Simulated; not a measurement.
An input:

```yaml
crystal:
  lattice:
    - [2.7553470081, 0.0, 0.0]
    - [0.0, 2.7553470081, 0.0]
    - [0.0, 0.0, 2.7553470081]
  atoms:
    - { symbol: Ag, position: [0.0, 0.0, 0.0] }
hamiltonian:
  xc: pbesol
  pseudopotentials:
    kind: paw
    paw:
      Ag: "pseudopotentials/Ag.paw"
basis:
  ecutwfc: 420
  fft_grid_basis: typed
kpoints:
  mp_grid: { grid: [13, 13, 13], shift: [0, 0, 0] }
magnetization:
  spin_polarized: false
scf:
  occupations: { method: fermi_dirac, width: 0.1 }
  lower_state_search: "off"
output:
  stress: true
```

Terminal output

```
Warning: the record states the generating functional pbe (its physics header spells it `PBE`), which answers neither for hamiltonian.xc's functional nor for the pbesol family's — results may be inconsistent (PPs are generated against a specific XC)
Engine: dft, aarch64-unknown-linux-gnu
Pseudopotentials: kind: paw
Pseudopotential: Ag, paw, valence charge 19, recommended cutoff 420 eV (normal) 
Functional definition: PBEsol
  exchange = pbesol_x
  correlation = pbesol_c
Crystal: 1 atoms, lattice volume = 20.918 Å³
Basis set: ecut = 420 eV, 437 PW (Γ)
Bands: 14, of which v1, the nominal top of the filled ones, is band 10 counted from 1 (9 counted from 0)
Symmetry: 48 space group operations
Space group: Pm-3m (ITA 221), of the structure as read, at distance tolerance 2.8e-5 Å
k-points: 84 of 2197
Non-local potential: Ag, projectors of the file, l = 0: 3, l = 1: 2, l = 2: 2, l = 3: 1
PAW form: soft (Blöchl's): semilocal exchange-correlation on the pseudo side does not see the compensation charge
PAW frozen core: Ag, regenerated for the run's functional, and the local potential with it (the file was generated under x = pbe(κ = 0.804, μ = 0.2195149727645171), c = pbe(β = 0.06672455060314922))
PAW one-centre angular grid: Ag, 590 points (default); XC on 64 Gauss nodes
Initial density: superposition of atomic densities (neutral atoms: chi_scale 0, normalization atom), corrected by the library's trained network
Initial wavefunctions: pseudopotential atomic-orbital guess
Functional: x = pbesol(κ = 0.804, μ = 0.12345679012345678), c = pbesol(β = 0.046)
SCF iter   1: F=—  HF=-7521.826867 eV  |F-HF|=—  |Δ(HF+E_count)|=         —  Δρ=9.54e-3  dr2=1.97e-2  ethr=1.77e-3  ⟨swp⟩=4.9  Hψ=5849  notcnv=0
SCF iter   2: F=—  HF=-7521.821967 eV  |F-HF|=—  |Δ(HF+E_count)|=   4.90e-3  Δρ=2.47e-3  dr2=1.65e-3  ethr=1.04e-4  ⟨swp⟩=1.9  Hψ=2205  notcnv=0
SCF iter   3: F=—  HF=-7521.821485 eV  |F-HF|=—  |Δ(HF+E_count)|=   4.82e-4  Δρ=8.75e-4  dr2=7.80e-5  ethr=8.70e-6  ⟨swp⟩=2.3  Hψ=1553  notcnv=0
SCF iter   4: F=—  HF=-7521.821467 eV  |F-HF|=—  |Δ(HF+E_count)|=   1.85e-5  Δρ=1.45e-4  dr2=2.51e-6  ethr=4.11e-7  ⟨swp⟩=3.0  Hψ=2223  notcnv=0
iter 5 did not close the SCF: its close was put off for the readings that it lacked (scf_convergence_deferred on its scf_iter line)
SCF iter   5: F=-7521.821467 eV  HF=-7521.821467 eV  |F-HF|=7.14e-10  |Δ(HF+E_count)|=   1.13e-7  Δρ=5.61e-6  dr2=4.10e-9  ethr=1.32e-8  ⟨swp⟩=2.0  Hψ=1859  notcnv=0
SCF iter   6: F=-7521.821467 eV  HF=-7521.821467 eV  |F-HF|=2.46e-10  |Δ(HF+E_count)|=   3.13e-9  Δρ=1.46e-6  dr2=3.26e-10  ethr=2.16e-11  ⟨swp⟩=1.5  Hψ=3357  notcnv=0
SCF 1 converged in 6 iterations: F = -7521.821467 eV  dr2 = 3.26e-10
SCF converged after 6 iterations
Free energy (F): -7521.821467 eV
Harris-Foulkes:  -7521.821467 eV  (|F-HF|=2.46e-10)
Internal energy: -7521.811103 eV  (E = F + TS)
E sigma→0 (E₀):  -7521.816285 eV
Entropy (-TS):   -0.010364 eV (-10.364 meV/atom)
Fermi energy:    12.909440 eV
--- Per-component energies (eV) ---
  E_band       = -309.723344
  E_kinetic    = 526.724198
  E_local      = -2601.072698  (includes V_loc(G=0)·N_el)
  E_nonlocal   = 83.027102
  E_hartree    = 1163.457844
  E_xc         = -182.669258
  E_vxc        = -233.000779  (∫ρ·V_xc dr)
  E_paw        = -3835.160917  (= ΣΔE_a)
  E_vpaw       = -412.318340  (= ΣTr[D̂ρ^β])
  E_aug_tail   = 0.000285  (compensation charges beyond the density's cutoff)
  E_ewald      = -2676.440399
  E_core_change = 0.322739  (= ΣΔE_core)
  E_smearing   = -0.010364  (= −TS)
  E_closure    = 0.000000  (closes the sum)
  Σ components = -7521.821467   (vs F -7521.821467, Δ=0.00e0)
--- Stress (GPa, compression-positive) ---
       -5.476399       0.000000       0.000000
       -0.000000      -5.476399       0.000000
        0.000000       0.000000      -5.476399
  P = ⅓ Tr σ = -5.4764 GPa (-54.764 kbar)
```

Run time: the PBEsol equation of state behind this needed 0.78 s of wall time on 2 threads of Arm Neoverse V1. The host was shared, and the program was a development build.
